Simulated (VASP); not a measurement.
# Rh (Fd-3m) in VASP: notebook, part 2 of 3

VASP 6.6.1. Earlier steps stand in the parts before.

## 3. Relaxation of cell and atoms, r2SCAN

This run uses another cell than the first one, of 15.75 Å³/atom, 0.777 times its volume.

File POSCAR:

```
Rh
1.0
    0.0000000000      2.5064467049      2.5064467049
    2.5064467049      0.0000000000      2.5064467049
    2.5064467049      2.5064467049      0.0000000000
Rh
2
Direct
    0.5000000000      0.5000000000      0.5000000000
    0.7500000000      0.7500000000      0.7500000000
```

File INCAR.step1:

```
SYSTEM = Rh
  ALGO = Normal
  EDIFF = 1E-4
  ENCUT = 600
  GGA = PE
  ISMEAR = 0
  LASPH = .TRUE.
  LCHARG = .FALSE.
  LREAL = .FALSE.
  LWAVE = .TRUE.
  NELM = 80
  PREC = Accurate
  SIGMA = 0.1
```

File INCAR.step2:

```
SYSTEM = Rh
  ALGO = Normal
  EDIFF = 1E-6
  EDIFFG = -0.04
  ENCUT = 600
  IBRION = 2
  ISIF = 3
  ISMEAR = 0
  ISTART = 1
  LASPH = .TRUE.
  LCHARG = .FALSE.
  LMIXTAU = .TRUE.
  LREAL = .FALSE.
  LWAVE = .FALSE.
  METAGGA = R2SCAN
  NELM = 80
  NSW = 90
  PREC = Accurate
  SIGMA = 0.1
```

File KPOINTS:

```
k-points
0
G
  6 6 6
  0 0 0
```

Potentials or basis: VASP PAW PBE potentials, release 64 (Rh_pv).

The run is started by

```console
cat potpaw_PBE.64/Rh_pv/POTCAR > POTCAR
cp INCAR.step1 INCAR
mpirun -np 1 vasp_std > vasp.out
cp INCAR.step2 INCAR
mpirun -np 1 vasp_std > vasp.out
```

OUTCAR:

```text
SYSTEM = Rh
   EDIFF = 1E-6
   EDIFFG = -0.04
   ENCUT = 600
   IBRION = 2
   ISIF = 3
   ISMEAR = 0
   ISTART = 1
   LASPH = .TRUE.
   LREAL = .FALSE.
   METAGGA = R2SCAN
   NELM = 80
   NSW = 90
   PREC = Accurate

 ion  position               nearest neighbor table
   1  0.500  0.500  0.500-   2 2.17   2 2.17   2 2.17   2 2.17
   2  0.750  0.750  0.750-   1 2.17   1 2.17   1 2.17   1 2.17

  LATTYP: Found a face centered cubic cell.
 ALAT       =     5.0128934098

  Lattice vectors:

 A1 = (   0.0000000000,   2.5064467049,   2.5064467049)
 A2 = (   2.5064467049,   0.0000000000,   2.5064467049)
 A3 = (   2.5064467049,   2.5064467049,   0.0000000000)

Analysis of symmetry for initial positions (statically):
=====================================================================
 Subroutine PRICEL returns:
 Original cell was already a primitive cell.

 Routine SETGRP: Setting up the symmetry group for a
 face centered cubic supercell.

 Subroutine GETGRP returns: Found 48 space group operations
 (whereof 24 operations were pure point group operations)
 out of a pool of 48 trial point group operations.

The static configuration has the point symmetry T_d .
 The point group associated with its full space group is O_h .

Analysis of symmetry for dynamics (positions and initial velocities):
=====================================================================
 Subroutine PRICEL returns:
 Original cell was already a primitive cell.

 Routine SETGRP: Setting up the symmetry group for a
 face centered cubic supercell.

 Subroutine GETGRP returns: Found 48 space group operations
 (whereof 24 operations were pure point group operations)
 out of a pool of 48 trial point group operations.

The dynamic configuration has the point symmetry T_d .
 The point group associated with its full space group is O_h .

 Subroutine INISYM returns: Found 48 space group operations
 (whereof 24 operations are pure point group operations),
 and found     1 'primitive' translations

[... 77 lines left out ...]
   ISTART =      1    job   : 0-new  1-cont  2-samecut
   ICHARG =      0    charge: 1-file 2-atom 10-const
   ISPIN  =      1    spin polarized calculation?
   LNONCOLLINEAR =      F non collinear calculations
   LSORBIT =      F    spin-orbit coupling
   LASPH  =      T    aspherical Exc in radial PAW
   ENCUT  =  600.0 eV  44.10 Ry    6.64 a.u.   7.08  7.08  7.08*2*pi/ulx,y,z
   NELM   =     80;   NELMIN=  2; NELMDL=  0     # of ELM steps
   EDIFF  = 0.1E-05   stopping-criterion for ELM
   LREAL  =      F    real-space projection
   EDIFFG = -.4E-01   stopping-criterion for IOM
   NSW    =     90    number of steps for IOM
   IBRION =      2    ionic relax: 0-MD 1-quasi-New 2-CG
   NFREE  =      1    steps in history (QN), initial steepest desc. (CG)
   ISIF   =      3    stress and relaxation
   ISYM   =      2    0-nonsym 1-usesym 2-fastsym
   POTIM  = 0.5000    time-step for ionic-motion
   TEBEG  =    0.0;   TEEND  =   0.0 temperature during run
   PSTRESS=    0.0 pullay stress
   NELECT =      30.0000    total number of electrons
   NUPDOWN=      -1.0000    fix difference up-down
   EMIN   =  10.00;   EMAX   =-10.00  energy-range for DOS
   EFERMI =   0.00;   METHOD = LEGACY
   ISMEAR =     0;   SIGMA  =   0.10  broadening in eV -4-tet -1-fermi 0-gaus
   EFERMI_NEDOS =   21; number of points for ismear=-14 and -15
   IALGO  =     38    algorithm
   IMIX   =      4    mixing-type and parameters
     AMIX     =   0.40;   BMIX     =  1.00
     AMIX_MAG =   1.60;   BMIX_MAG =  1.00
  volume/ion in A,a.u.               =      15.75       106.26
  Fermi-wavevector in a.u.,A,eV,Ry     =   1.610819  3.044007 35.303557  2.594738
  Thomas-Fermi vector in A             =   2.706308
   LORBIT       =      0    0 simple, 1 ext, 2 COOP (PROOUT), +10 PAW based schemes
   METAGGA = R2SCAN    functional components
   LHFCALC =     F    Hartree Fock is set to
   AEXX    =    0.0000 exact exchange contribution
   IVDW    =     0    specifies the selected vdW correction
   LEPSILON=     F    determine dielectric tensor
   LRPA    =     F    only Hartree local field effects (RPA)
 conjugate gradient relaxation of ions
 non-spin polarized calculation
 Gauss-broadening in eV      SIGMA  =   0.10
  energy-cutoff  :      600.00
  volume of cell :       31.49
 maximum number of plane-waves:      1067
   NGX = 15   NGY = 15   NGZ = 15

--------------------------------------- Ionic step        1  -------------------------------------------

 number of electron      30.0000002 magnetization

 Free energy of the ion-electron system (eV)
  ---------------------------------------------------
  ext. energy  EPLUGINS =         0.00000000
  ---------------------------------------------------
  free energy    TOTEN  =       -44.44987491 eV

  energy without entropy =      -44.44112821  energy(sigma->0) =      -44.44550156

 E-fermi :  10.3451     XC(G=0): -13.7223

 val. band max:       10.2781123434   @ k =   0.5000   0.3333   0.1667
 cond. band min:      10.3946178561   @ k =  -0.1667   0.1667   0.0000
 fundamental gap:      0.1165055127
 Fermi energy:        10.3451330497
[... 852 lines left out ...]
--------------------------------------- Ionic step        5  -------------------------------------------

 number of electron      29.9999984 magnetization

 Free energy of the ion-electron system (eV)
  ---------------------------------------------------
  ext. energy  EPLUGINS =         0.00000000
  ---------------------------------------------------
  free energy    TOTEN  =       -46.04749579 eV

  energy without entropy =      -46.02917507  energy(sigma->0) =      -46.03833543

 E-fermi :   6.5476     XC(G=0): -12.0368

 val. band max:        6.5226722002   @ k =   0.5000   0.3333   0.1667
 cond. band min:       6.5588443661   @ k =   0.1667   0.1667   0.0000
 fundamental gap:      0.0361721659
 Fermi energy:         6.5476035145
[... 379 lines left out ...]
  FREE ENERGIE OF THE ION-ELECTRON SYSTEM (eV)
  ---------------------------------------------------
  free  energy   TOTEN  =       -46.0474957915 eV

  energy  without entropy=      -46.0291750749  energy(sigma->0) =      -46.03833543

 reached required accuracy - stopping structural energy minimisation
```

OUTCAR.step1:

```text
SYSTEM = Rh
   EDIFF = 1E-4
   ENCUT = 600
   GGA = PE
   ISMEAR = 0
   LASPH = .TRUE.
   LREAL = .FALSE.
[... 564 lines left out ...]
      2.50645      2.50645      2.50645         0.000000      0.000000      0.000000
      3.75967      3.75967      3.75967        -0.000000     -0.000000     -0.000000
 -----------------------------------------------------------------------------------
    total drift:                                0.000000      0.000000      0.000000

  FREE ENERGIE OF THE ION-ELECTRON SYSTEM (eV)
  ---------------------------------------------------
  free  energy   TOTEN  =       -10.4837173014 eV

  energy  without entropy=      -10.4769543205  energy(sigma->0) =      -10.48033581
```

OSZICAR.step1:

```text
N       E                     dE             d eps       ncg     rms          rms(c)
DAV:   1     0.365980708896E+03    0.36598E+03   -0.21742E+04   608   0.199E+03
DAV:   2    -0.221240143417E+01   -0.36819E+03   -0.35728E+03   646   0.553E+02
DAV:   3    -0.108248104769E+02   -0.86124E+01   -0.84553E+01   666   0.949E+01
DAV:   4    -0.108971398615E+02   -0.72329E-01   -0.72285E-01   679   0.866E+00
DAV:   5    -0.108981150856E+02   -0.97522E-03   -0.97519E-03   683   0.103E+00    0.209E+01
DAV:   6    -0.105315493033E+02    0.36657E+00   -0.95712E-01   629   0.104E+01    0.108E+01
DAV:   7    -0.104888083875E+02    0.42741E-01   -0.54376E-02   677   0.249E+00    0.331E+00
DAV:   8    -0.104837154239E+02    0.50930E-02   -0.93556E-03   635   0.108E+00    0.113E-01
DAV:   9    -0.104837173014E+02   -0.18775E-05   -0.18503E-04   491   0.173E-01
   1 F= -.10483717E+02 E0= -.10480336E+02  d E =-.676298E-02
```

Wall time 3.3 min (1 thread of Intel Xeon Platinum 8559C (Emerald Rapids), shared host); peak memory 0.17 GiB.

What came out:

| Property | Result |
| --- | --- |
| Free energy | -46.0475 eV |
| Relaxed volume | 20.34 Å³/atom |
| Relaxed cell | a = 3.861 Å, b = 3.861 Å, c = 3.861 Å, α = 60.00°, β = 60.00°, γ = 60.00° |
| Space group after relaxing (to 0.05 Å) | Fd-3m (No. 227) |
| Energy gained by relaxing | 798.8 meV/atom |
| Ionic steps | 5 |
| Pressure after relaxing | 0.2 GPa |
| Band gap on the k mesh | none (metal or under the smearing width) |

The path:
| step | energy change (eV) | largest force (eV/Å) | pressure (GPa) | volume (Å³) |
| --- | --- | --- | --- | --- |
| 1 | 0.0000 | 0.0000 | 71.80 | 31.49 |
| 2 | 2.2195 | 0.0000 | -17.99 | 75.85 |
| 3 | -1.5293 | 0.0000 | -7.69 | 43.40 |
| 4 | -1.5875 | 0.0000 | -3.22 | 41.73 |
| 5 | -1.5976 | 0.0000 | 0.21 | 40.68 |

Final structure:
```xyz
2
Lattice="0.0000 2.7298 2.7298 2.7298 0.0000 2.7298 2.7298 2.7298 0.0000" Properties=species:S:1:pos:R:3 pbc="T T T"
Rh    2.7298    2.7298    2.7298
Rh    4.0947    4.0947    4.0947
```

Caveat: the k mesh is coarse (spacing up to 0.36 Å⁻¹), so the values aren't converged; the volume moved by over 15 % at a fixed basis, so the end points are rough; the PAW data sets were made with another functional, which shifts forces and pressure a little.

## 4. Single point, r2SCAN

This run uses another cell than the first one, of 15.75 Å³/atom, 0.777 times its volume.

POSCAR is that of step 3.

File INCAR.step1:

```
PREC     = Accurate       # precision mode
ENCUT    = 520            # plane-wave cutoff, eV
ISMEAR   = 0              # smearing method
SIGMA    = 0.1            # smearing width, eV
LREAL    = False          # projectors in reciprocal space
LASPH    = True           # aspherical terms in the spheres
NELM     = 80             # most SCF steps
NBANDS   = 22             # bands
GGA      = PE             # functional
ALGO     = Normal         # electronic algorithm
EDIFF    = 1E-4           # SCF threshold, eV
LWAVE    = True           # write WAVECAR
LCHARG   = False          # write CHGCAR
```

File INCAR.step2:

```
PREC     = Accurate       # precision mode
ENCUT    = 520            # plane-wave cutoff, eV
EDIFF    = 1E-6           # SCF threshold, eV
ISMEAR   = 0              # smearing method
SIGMA    = 0.1            # smearing width, eV
LREAL    = False          # projectors in reciprocal space
LASPH    = True           # aspherical terms in the spheres
NELM     = 80             # most SCF steps
ALGO     = Normal         # electronic algorithm
ISIF     = 2              # what is computed and relaxed
LWAVE    = False          # write WAVECAR
LCHARG   = False          # write CHGCAR
METAGGA  = R2SCAN         # meta-GGA
LMIXTAU  = True         
NBANDS   = 22             # bands
ISTART   = 1
```

File KPOINTS:

```
regular mesh
0
Gamma
  6 6 6
```

The run is started by

```console
cat potpaw_PBE.64/Rh_pv/POTCAR > POTCAR
cp INCAR.step1 INCAR
mpirun -np 1 vasp_std > vasp.out
cp INCAR.step2 INCAR
mpirun -np 1 vasp_std > vasp.out
```

It took 34 s on 1 thread of Intel Xeon Platinum 8559C (Emerald Rapids), shared host; peak memory 0.16 GiB.

Results (log left out):

```yaml
Free_energy: -44.4511 eV
Pressure: 71.9 GPa
Band_gap_on_the_k_mesh: none (metal or under the smearing width)
```

Levels at points of the mesh, in eV from the Fermi level:
```
           k point  band 12  band 13  band 14  band 15  band 16  band 17  band 18  band 19
(0.00, 0.00, 0.00)    -5.56    -1.97    -1.97    -1.97     0.84     0.84    14.18    14.40
(0.50, 0.00, 0.00)    -4.84    -1.21    -1.20    -1.20     0.32     0.32     2.80    11.44
(0.50, 0.50, 0.00)    -3.25    -2.68    -2.68     0.67     0.67     3.15     3.15     5.66
```

Caveat: the k mesh is coarse (spacing up to 0.36 Å⁻¹), so the values aren't converged; the pressure on the cell as given is tens of GPa; the PAW data sets were made with another functional, which shifts forces and pressure a little.

[end of part 2 of 3]
